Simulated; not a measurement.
# (001) slabs of rocksalt SnTe: levels below vacuum by thickness and ending

Calculated with an electronic-structure code (density functional theory, PAW, plane waves); no spin–orbit coupling unless a column names it. Both faces alike, 1×1 cell, over 10 Å of vacuum, atoms relaxed with PBEsol at the bulk lattice; levels by HSE06 on a 4×4×1 mesh. Either level can be a surface state, most often on bare faces.

```
ending  thickness as cut (Å)  top filled level below vacuum (eV)  lowest empty level below vacuum (eV)  gap (eV)  PBEsol gap (eV)
  bare                   9.4                                4.40                                  3.22      1.18             0.88
  bare                  22.0                                4.25                                  3.56      0.69             0.48
  bare                  28.3                                4.20                                  3.62      0.57             0.37
```

Estimate the row for the slab of 15.7 Å, ending bare.

The run gave: ending bare; thickness as cut (Å) 15.7; top filled level below vacuum (eV) 4.32; lowest empty level below vacuum (eV) 3.43; gap (eV) 0.89; PBEsol gap (eV) 0.67.

The gap narrows with every added thickness, from 1.18 eV at 9.4 Å to 0.57 eV at 28.3 Å, and the 15.7 Å slab fits smoothly into the series. Both edges close in, but the empty level moves further than the filled one. This is the pattern expected of quantum confinement: the band-edge states of SnTe, built largely from Sn and Te p orbitals, disperse strongly near the L point, so their small effective masses make them sensitive to thickness. Confinement is probably the main cause, though relaxation of the outer layers, which weighs more in a thin slab, may also widen the gap. PBEsol gives the same ordering with smaller gaps, so the trend doesn't hinge on the hybrid functional.

The gap is still falling at the thickest slab, so 0.57 eV is not a bulk value. Nor does the series test the mirror-protected surface states for which SnTe is known, since their spin-textured Dirac crossings and the hybridisation between opposite faces require a relativistic treatment.

Cost: 9 timed runs behind this (inputs of 8 to 20 atoms) needed 4.2 to 32 s of wall time each (median 7.8 s), on one NVIDIA GB200 or GB300 GPU, with 8 threads of Arm Neoverse V2. Of these: PBEsol relaxation (4 runs), 4.6 to 9.9 s each; HSE06 single point (4 runs), 7.8 to 32 s each. Launch command of the longest: `dft run in.yaml --threads 8 --pin off --max-ram 118750MiB --runs-dir r --events-out ev --progress --plain --backend cuda --devices 0, --max-vram 170GiB`. Each time covers all that its run computed. The hosts were shared, so the times are rough. The program was a development build.
